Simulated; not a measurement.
# Lu, omega (AlB2-type): geometry optimisation

These are results of DFT, PBE, plane waves (420 eV) with PAW, scalar-relativistic, not measurements.

k-point mesh 7×7×9, Fermi-Dirac smearing 0.1 eV, no spin polarisation. Cell and atoms relax.

Starting structure:

```yaml
crystal:
  lattice:
    - [5.5034237973, 0.0, 0.0]
    - [-2.7517118986, 4.7661048162, 0.0]
    - [0.0, 0.0, 3.3735987877]
  atoms:
    - { symbol: Lu, position: [0.0, 0.0, 0.0] }
    - { symbol: Lu, position: [0.3333333333, 0.6666666667, 0.5] }
    - { symbol: Lu, position: [0.6666666667, 0.3333333333, 0.5] }
hamiltonian:
  xc: pbe
  pseudopotentials:
    kind: paw
    paw:
      Lu: "pseudopotentials/Lu.paw"
basis:
  ecutwfc: 420
  fft_grid_basis: typed
kpoints:
  mp_grid: { grid: [7, 7, 9], shift: [0, 0, 0] }
magnetization:
  spin_polarized: false
scf:
  occupations: { method: fermi_dirac, width: 0.1 }
relax:
  max_steps: 60
  f_tol: 0.01
  cell: {}
```

Q: The pressure at the start is -0.6 GPa. By how much does the volume change?

A: From 29.50 to 29.08 Å³ per atom, -1.4 %. The final cell has a = 5.435 Å, c = 3.410 Å (c/a = 0.628).

Q: How much energy does the relaxation gain?

A: 3.3 meV per atom.

Path of the relaxation (the plane waves are chosen anew near the end, which can shift the energy a little):

```
step  E − E(final) (meV/atom)  V (Å³/atom)  P (GPa)  max force (eV/Å)
   0                     3.35       29.496    -0.63             0.000
   1                    -0.08       29.045     0.04             0.000
   2                    -0.09       29.081    -0.01             0.000
   3                     0.00       29.081    -0.01             0.000
```

Timing: the PBE relaxation behind this (3 atoms in its input) needed 56 s (wall time) on one thread of Intel Xeon Platinum 8259CL (Skylake/Cascade Lake). Command: `dft run input.yaml --threads 1 --pin off --max-ram 3584MiB --backend cpu --events-out ev --progress --plain --runs-dir out`. The host was shared with other jobs. The program was a development build.
